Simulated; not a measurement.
Is this ZnO structure a true minimum?

It was reached by relaxing an invented guess, and it needn't be the stable form of this composition.

Computed with DFT PBE, scalar-relativistic, plane waves, PAW. Settings: cutoff 420 eV, Γ-centred mesh 6×6×4 on the computed 12-atom cell, Gaussian smearing of 0.02 eV; no spin polarisation.

The cell below (12 atoms, space group P6_122 (No. 178)) is relaxed within its symmetry.

```yaml
crystal:
  lattice:
    - [5.17825, 0.00000, 0.00000]
    - [-2.58913, 4.48450, 0.00000]
    - [0.00000, 0.00000, 9.81929]
  atoms:
    - { symbol: Zn, position: [0.76808, 0.38404, 0.08333] }
    - { symbol: Zn, position: [0.61596, 0.38404, 0.41667] }
    - { symbol: Zn, position: [0.38404, 0.76808, 0.25000] }
    - { symbol: Zn, position: [0.61596, 0.23192, 0.75000] }
    - { symbol: Zn, position: [0.23192, 0.61596, 0.58333] }
    - { symbol: Zn, position: [0.38404, 0.61596, 0.91667] }
    - { symbol: O, position: [0.59879, 0.19758, 0.25000] }
    - { symbol: O, position: [0.19758, 0.59879, 0.08333] }
    - { symbol: O, position: [0.40121, 0.59879, 0.41667] }
    - { symbol: O, position: [0.80242, 0.40121, 0.58333] }
    - { symbol: O, position: [0.59879, 0.40121, 0.91667] }
    - { symbol: O, position: [0.40121, 0.80242, 0.75000] }
```

For the test it was strained at random (σ = 1.5 % a component), the atoms were moved at random (σ = 0.10 Å), and all was relaxed again on a coarse 3×3×2 mesh (in the run’s order of axes) with 0.10 eV smearing, with no symmetry imposed.

Q: Is the structure stable against such a distortion?

A: It doesn't return. The energy falls by 190 meV/atom on that mesh, the volume changes by -29.3 %, and the end has space group Pmmn (No. 59) at a loose tolerance. Relaxed again on an 8×4×6 mesh with 0.02 eV smearing, the new structure lies 197 meV/atom below the first (mesh in the axes of the run's cell; the cell below is made exact in the group named). Space group Pmmn (No. 59), orthorhombic, a = 3.350 Å, b = 10.152 Å, c = 4.752 Å. Zn on a site of symmetry m is surrounded by 4 O at 1.97–2.03 Å; Zn on a site of symmetry mm2 is surrounded by 4 O at 1.98–2.02 Å; O on a site of symmetry mm2 is surrounded by 4 Zn at 1.97–2.02 Å; O on a site of symmetry m is surrounded by 4 Zn at 1.98–2.03 Å.

```
Zn O
1.0
     3.34997    0.00000    0.00000
     0.00000   10.15168    0.00000
     0.00000    0.00000    4.75182
Zn O
6 6
Direct
  0.50000 0.85147 0.10749
  0.50000 0.14853 0.10749
  0.00000 0.00000 0.61131
  0.50000 0.50000 0.38869
  0.00000 0.35147 0.89251
  0.00000 0.64853 0.89251
  0.50000 0.00000 0.37433
  0.00000 0.84804 0.87196
  0.00000 0.15196 0.87196
  0.50000 0.34804 0.12804
  0.50000 0.65196 0.12804
  0.00000 0.50000 0.62567
```

Wall times with 12 atoms in the input, where recorded: PBE single point, 6.5 s; PBE cell relaxation (3 runs), 2.2 to 6.2 min each. They ran on one thread of Intel Xeon Platinum 8259CL (Skylake/Cascade Lake). Launch command: `dft run input.yaml --threads 1 --pin off --max-ram 2560MiB --backend cpu --events-out ev --progress --plain --runs-dir out`. The times give a sense of scale, and aren't a controlled comparison. The hosts were shared, and the program was a development build.
